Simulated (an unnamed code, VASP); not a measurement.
# BP in two plane-wave programs, part 2 of 2

Aim: how closely do two programs agree when they are given the same cell, functional and k mesh? The cell is taken from a series of runs on this material, whose earlier steps may have relaxed, scaled, displaced or heated it; both programs get it as it stands.

VASP 6.6.1 and the unnamed code.

So far. Step 2 (VASP: single point, HSE06): The run ends at a pressure of 8.89 GPa.

### 3. The unnamed code: single point, HSE06

Level of this step: the unnamed code beside VASP: Kohn-Sham DFT, plane waves, HSE06 (unnamed code).

The unnamed code runs on its PAW soft_1 files.

The same cell, functional, mesh and smearing now go to the unnamed code.

input.yaml reads:

```yaml
crystal:
  lattice:
    - [3.10021118, 0.0, 0.0]
    - [0.0, 3.10021118, 0.0]
    - [0.0, 0.0, 4.5833041081]
  atoms:
    - { symbol: P, position: [0.5, 0.0, 0.75] }
    - { symbol: P, position: [0.0, 0.5, 0.25] }
    - { symbol: B, position: [0.0, 0.0, 0.0] }
    - { symbol: B, position: [0.5, 0.5, 0.5] }
kpoints:
  mp_grid: { grid: [6, 6, 4] }
scf:
  occupations: { method: fermi_dirac, width: 0.02 }
hamiltonian:
  xc: hse06
  pseudopotentials: { kind: paw, paw: { folder: soft_1 } }
basis:
  ecutwfc: 600
output:
  forces: true
  stress: true
```

The run is started by

```bash
$ dft run input.yaml --threads 8 --pin off --max-ram 18432MiB --backend cpu --events-out ev --progress --plain --runs-dir out
```

Numbers of over 12 decimals in the logs are rounded to 6 here.

Log:

```text
Warning: output.stress: scf.convergence.dr2_threshold = 1e-7 eV (the SCF's general default) is looser than the 4e-10 eV advised for a printed stress (1e-10 eV for each atom of the cell: 4). What an SCF threshold leaves in a stress goes as its square root, and in the free energy as the threshold itself, and one threshold admits the most on a small cell: [figures from the program's tests cut] Set scf.convergence.dr2_threshold to 4e-10 eV or tighter. The threshold is an SCF's pass mark: one that does not reach it within its budget of iterations ends unconverged, or closes short of it on a stop that the run arms, and scf.convergence.dr2_threshold's page says what that costs each kind of run
Warning: output.stress: scf.exx.energy_threshold = 1e-6 eV is looser than the 4e-8 eV advised for a stress under a hybrid functional (1e-8 eV for each atom of the cell: 4). Every SCF of the exchange loop can meet its threshold on dr2 while the loop round them stops early: no threshold on dr2 bounds what that leaves in the stress. Set scf.exx.energy_threshold to 4e-8 eV or tighter. The threshold is the loop's pass mark: a loop that does not reach it within its budget of cycles ends unconverged, and scf.exx.energy_threshold's page has the law
Engine: dft, aarch64-unknown-linux-gnu
Pseudopotentials: kind: paw
Pseudopotential: P, paw, valence charge 5, recommended cutoff 420 eV (normal), soft_1/P.paw
Pseudopotential: B, paw, valence charge 3, recommended cutoff 420 eV (normal), soft_1/B.paw
Functional definition: HSE06
  parameter a = 0.25
  parameter omega = 0.11/bohr
  exchange = pbe_x - a*pbe_x_sr(omega) + a*exact_x_sr(omega)
  correlation = pbe_c
Crystal: 4 atoms, lattice volume = 44.052 Å³
Basis set: ecut = 600 eV, 1475 PW (Γ), exchange–correlation on 50×50×80 points (8 copies of the dense FFT grid, shifted against one another)
Bands: 12, of which v1, the nominal top of the filled ones, is band 8 counted from 1 (7 counted from 0)
Symmetry: 16 space group operations
Space group: I-4m2 (ITA 119), of the structure as read, at distance tolerance 3.5e-5 Å
k-points: 30 of 144 (time reversal used)
Non-local potential: P, projectors of the file, l = 0: 2, l = 1: 2, l = 2: 1
Non-local potential: B, projectors of the file, l = 0: 2, l = 1: 2, l = 2: 1
PAW form: soft (Blöchl's): semilocal exchange-correlation on the pseudo side does not see the compensation charge
PAW frozen core: P, regenerated for the run's functional, and the local potential with it (the file was generated under x = pbe(κ = 0.804, μ = 0.219515), c = pbe(β = 0.066725))
PAW frozen core: B, regenerated for the run's functional, and the local potential with it (the file was generated under x = pbe(κ = 0.804, μ = 0.219515), c = pbe(β = 0.066725))
PAW one-centre angular grid: P, 110 points (default); XC on 64 Gauss nodes
PAW one-centre angular grid: B, 110 points (default); XC on 64 Gauss nodes
Initial density: superposition of atomic densities (chi_scale 0.1, normalization cell, long waves kept (reshape's long-wave potential 0.00 eV rms))
Initial wavefunctions: pseudopotential atomic-orbital guess
Functional: x = pbe(κ = 0.804, μ = 0.219515), c = pbe(β = 0.066725), warm-up for x = pbe(κ = 0.804, μ = 0.219515) + 0.25 (exact − pbe) at short range (hse, ω = 0.207870 Å⁻¹), c = pbe(β = 0.066725); HSE06 as pw.x's `hse` composes it (authors' and Libxc's form: `xc: wpbeh`)
SCF iter   1: F=—  HF=-1826.364321 eV  |F-HF|=—  |Δ(HF+E_count)|=         —  Δρ=1.02e-1  dr2=5.07e0  ethr=1.00e-1  ⟨swp⟩=4.8  Hψ=1361  notcnv=0
preconditioner: auto → none  [insulator: Δε(μ)=1.755 eV  Ē_g=11.423 eV  σ=0.020 eV  W_gap=1.00  n_scr=6 (ndim 8)  ℏωp=22.4 eV  f_vac=0.000  D(μ)=0.00/eV (n_scr^D=0)]
iter 2 solved again at ethr=1.86e-3 eV; its pass at ethr=3.17e-2 eV (dr2=2.98e-1 eV) is discarded
SCF iter   2: F=—  HF=-1824.799737 eV  |F-HF|=—  |Δ(HF+E_count)|=    1.56e0  Δρ=3.16e-2  dr2=3.23e-1  ethr=1.86e-3  ⟨swp⟩=3.8  Hψ=1730  notcnv=0  defer=12
SCF iter   3: F=—  HF=-1824.716023 eV  |F-HF|=—  |Δ(HF+E_count)|=   8.37e-2  Δρ=1.23e-2  dr2=3.87e-2  ethr=1.86e-3  ⟨swp⟩=2.2  Hψ=731  notcnv=0  defer=11
SCF iter   4: F=—  HF=-1824.712147 eV  |F-HF|=—  |Δ(HF+E_count)|=   3.88e-3  Δρ=1.63e-3  dr2=1.07e-3  ethr=2.42e-4  ⟨swp⟩=3.6  Hψ=854  notcnv=0  defer=12
SCF iter   5: F=-1824.712076 eV  HF=-1824.712084 eV  |F-HF|=8.24e-6  |Δ(HF+E_count)|=   6.32e-5  Δρ=2.26e-4  dr2=2.03e-5  ethr=6.70e-6  ⟨swp⟩=3.9  Hψ=1054  notcnv=0  defer=12
SCF 1 stopped early in 5 iterations: F = -1824.712076 eV  dr2 = 2.03e-5
  greatest PAW one-centre occupation: 0.768 electrons in one spin orbital (limit 2), on the P atom at site 1 (counted from 0), in its partial waves of l = 0
Initial density: handed on by an earlier stage of this run
Initial wavefunctions: those handed on with the density
Functional: x = pbe(κ = 0.804, μ = 0.219515) + 0.25 (exact − pbe) at short range (hse, ω = 0.207870 Å⁻¹), c = pbe(β = 0.066725); HSE06 as pw.x's `hse` composes it (authors' and Libxc's form: `xc: wpbeh`)
Exchange kernel: α = 0.2500, screened, ω = 0.2079 Å⁻¹, Wigner–Seitz truncation, v(0) = 1043.4102 eV·Å³, q-mesh 6×6×4, nearest image of the exchange supercell L = 18.33 Å, pair-density grid 18×18×24, without the augmentation charges, whose exchange is taken in its separable form by FFT convolution over the k-point mesh (sized by the pseudopotential files, 25×25×40 at the most), smooth part of the exact exchange by density-matrix convolution
Frozen-core exchange: fock
SCF iter   1: F=—  HF=-1826.137140 eV  |F-HF|=—  |Δ(HF+E_count)|=         —  Δρ=4.59e-3  dr2=5.10e-3  ethr=1.27e-6  ⟨swp⟩=7.9  Hψ=2039  notcnv=0
preconditioner: auto → none  [insulator: Δε(μ)=1.565 eV  Ē_g=12.748 eV  σ=0.020 eV  W_gap=1.00  n_scr=6 (ndim 8)  ℏωp=22.4 eV  f_vac=0.000  D(μ)=0.00/eV (n_scr^D=0)]
SCF iter   2: F=—  HF=-1826.135161 eV  |F-HF|=—  |Δ(HF+E_count)|=   1.98e-3  Δρ=1.64e-3  dr2=1.57e-3  ethr=1.27e-6  ⟨swp⟩=3.7  Hψ=1007  notcnv=0
SCF iter   3: F=—  HF=-1826.134841 eV  |F-HF|=—  |Δ(HF+E_count)|=   3.20e-4  Δρ=6.60e-4  dr2=5.79e-4  ethr=1.27e-6  ⟨swp⟩=3.9  Hψ=1023  notcnv=0
SCF iter   4: F=—  HF=-1826.139496 eV  |F-HF|=—  |Δ(HF+E_count)|=   4.65e-3  Δρ=5.97e-4  dr2=1.31e-4  ethr=1.27e-6  ⟨swp⟩=4.3  Hψ=1204  notcnv=0  defer=2
SCF iter   5: F=—  HF=-1826.139453 eV  |F-HF|=—  |Δ(HF+E_count)|=   4.28e-5  Δρ=1.84e-4  dr2=2.14e-5  ethr=7.92e-7  ⟨swp⟩=2.0  Hψ=602  notcnv=0
SCF iter   6: F=—  HF=-1826.139448 eV  |F-HF|=—  |Δ(HF+E_count)|=   5.30e-6  Δρ=1.36e-5  dr2=1.10e-5  ethr=1.05e-7  ⟨swp⟩=3.0  Hψ=777  notcnv=0
SCF iter   7: F=-1826.139550 eV  HF=-1826.139553 eV  |F-HF|=2.60e-6  |Δ(HF+E_count)|=   1.05e-4  Δρ=1.08e-4  dr2=4.12e-6  ethr=4.75e-10  ⟨swp⟩=5.5  Hψ=1606  notcnv=0  defer=6
SCF 2 stopped early in 7 iterations: F = -1826.139550 eV  dr2 = 4.12e-6
  greatest PAW one-centre occupation: 0.764 electrons in one spin orbital (limit 2), on the P atom at site 1 (counted from 0), in its partial waves of l = 0
hybrid outer 1: dexx = +5.480e-3 eV, tail = 1.10e-5 eV
Exchange kernel: α = 0.2500, screened, ω = 0.2079 Å⁻¹, Wigner–Seitz truncation, v(0) = 1043.4102 eV·Å³, q-mesh 6×6×4, nearest image of the exchange supercell L = 18.33 Å, pair-density grid 18×18×24, without the augmentation charges, whose exchange is taken in its separable form by FFT convolution over the k-point mesh (sized by the pseudopotential files, 25×25×40 at the most), smooth part of the exact exchange by density-matrix convolution
Frozen-core exchange: fock
SCF iter   1: F=—  HF=-1826.139492 eV  |F-HF|=—  |Δ(HF+E_count)|=         —  Δρ=4.43e-5  dr2=1.17e-6  ethr=3.45e-7  ⟨swp⟩=3.7  Hψ=805  notcnv=0
preconditioner: auto → none  [insulator: Δε(μ)=1.614 eV  Ē_g=12.763 eV  σ=0.020 eV  W_gap=1.00  n_scr=6 (ndim 8)  ℏωp=22.4 eV  f_vac=0.000  D(μ)=0.00/eV (n_scr^D=0)]
SCF iter   2: F=—  HF=-1826.139492 eV  |F-HF|=—  |Δ(HF+E_count)|=   3.80e-7  Δρ=4.74e-6  dr2=1.56e-8  ethr=6.08e-9  ⟨swp⟩=3.0  Hψ=767  notcnv=0
SCF iter   3: F=-1826.139492 eV  HF=-1826.139492 eV  |F-HF|=8.21e-9  |Δ(HF+E_count)|=   6.25e-8  Δρ=4.34e-6  dr2=1.07e-8  ethr=4.02e-11  ⟨swp⟩=4.4  Hψ=1251  notcnv=0  defer=6
SCF 3 converged in 3 iterations: F = -1826.139492 eV  dr2 = 1.07e-8
  Residual-converged pass: ⟨swp⟩=2.3  Hψ=613  notcnv=0  max |occ|·‖R‖ = 2.3e-6 eV (tolerance 2.4e-6 eV)  dr2=1.07e-8  dr2_onsite=2.68e-10  max |Δocc| = 0.0e0
hybrid outer 2: dexx = +7.620e-8 eV, tail = 2.21e-8 eV, Δε = 7.72e-4 eV (about 7.76e-5 eV left of the loop's levels)
hybrid SCF converged: 2 outer / 10 inner (+5 warm-up), last move |dexx| = 7.62e-8 eV, tail = 2.21e-8 eV
Stability not checked: this state was not tested for a lower state beside it, because the functional holds exact exchange (a hybrid, or Hartree-Fock), whose exchange loop this test does not read (fock_operator; see scf.lower_state_search)
Free energy (F): -1826.139492 eV
Frozen-core exchange: fock
Harris-Foulkes:  -1826.139492 eV  (|F-HF|=8.21e-9)
Internal energy: -1826.139492 eV  (E = F + TS)
E sigma→0 (E₀):  -1826.139492 eV
Fermi energy:    10.626467 eV
--- Per-component energies (eV) ---
  E_band       = 35.914068
  E_kinetic    = 247.458763
  E_local      = -112.594884  (includes V_loc(G=0)·N_el)
  E_nonlocal   = 78.583552
  E_hartree    = 32.693240
  E_xc         = -175.268956
  E_vxc        = -166.295014  (∫ρ·V_xc dr)
  E_exx        = -27.948630  (= α·E_x^exact, valence–valence)
  E_paw        = -1286.417348  (= ΣΔE_a)
  E_vpaw       = -20.727668  (= ΣTr[D̂ρ^β])
  E_aug_tail   = -0.000000  (compensation charges beyond the density's cutoff)
  E_ewald      = -582.468811
  E_core_change = -0.176417  (= ΣΔE_core)
  E_smearing   = -0.000000  (= −TS)
  E_closure    = 0.000000  (closes the sum)
  Σ components = -1826.139492   (vs F -1826.139492, Δ=2.27e-13)
--- Forces (eV/Å), atoms counted from 1 ---
  atom   1  P      0.00000000    -0.00000000    -0.00000000
  atom   2  P      0.00000000    -0.00000000     0.00000000
  atom   3  B     -0.00000000    -0.00000000     0.00000000
  atom   4  B     -0.00000000    -0.00000000     0.00000000
  max |Σ_I F_I| component: 1.39e-16 eV/Å
--- Stress (GPa, compression-positive) ---
       14.262399       0.000000      -0.000000
        0.000000      14.262399      -0.000000
       -0.000000       0.000000      -0.172711
  P = ⅓ Tr σ = 9.4507 GPa (94.507 kbar)
--- Band table (eV; the first three rows and the last of 30) ---
  k-point 0: bands = ["-8.0110", "-2.6104", "-0.5491", "5.2445", "5.2445", "9.3243", "9.8195", "9.8195", "11.9464", "12.4708"]
  k-point 1: bands = ["-7.6034", "-4.4647", "1.8272", "5.6369", "5.6369", "8.0372", "8.5279", "8.5279", "11.9871", "13.3648"]
  k-point 2: bands = ["-6.3964", "-6.3964", "5.1441", "5.1441", "6.7855", "6.7855", "6.7855", "6.7855", "12.5861", "12.5861"]
  k-point 29: bands = ["-1.7944", "-1.7944", "0.4580", "0.4580", "3.0949", "3.0949", "3.3737", "3.3737", "15.5006", "15.5006"]
  guard bands above this table: 2 of the run's 12 bands. The solve was not asked for them (output.publish_guard_bands: true or output.eigenvalues: true publishes all)
```

Together with a second run for the bands (not shown), it took 4.4 min on 8 threads of Arm Neoverse N1, shared host.

The run ends at a pressure of 9.45 GPa.

### 4. Comparison

Known differences besides the potentials themselves: exact exchange at q = 0 is treated differently, which shows on coarse meshes; VASP keeps PBE cores, the unnamed code makes them for the functional; the cutoff is 600 eV in the unnamed code and 420 eV in VASP; VASP takes a coarser grid for exact exchange (PRECFOCK = Fast). Total energies have different zeros and are not compared.

The two programs side by side:

```tsv
quantity	unnamed code	VASP	difference
pressure (GPa)	9.45	8.89	+0.56
gap on the k mesh (eV)	1.614	1.607	+0.007
```

A gap on the mesh is an upper bound, since the band edges may lie between its points.

### 5. Summary of results

```json
{
  "difference in gap on the k mesh (single point, HSE06)": "0.0073 eV",
  "difference in pressure (single point, HSE06)": "0.56 GPa"
}
```

What this shows: The difference in pressure is 0.56 GPa (single point, HSE06), within the 1 GPa picked in this series as the mark of a large difference. Such differences can come from data sets, numerical settings and the points named under the comparisons, not from the functional's error against experiment.

[Lines on the potential files, build, host, timing and source positions are cut from VASP's logs without a mark.]

[Logs are printed without paths, hosts, clocks, repeated set-up lines and the standing remarks that a program may print on its own settings, such as how far it seeks lower states.]

[Hosts, paths, dates, database ids (printed as entryN), source tags and the programs' standing remarks are cut or masked in the printed files.]

[VASP runs that did not converge can be left out without a line of their own.]
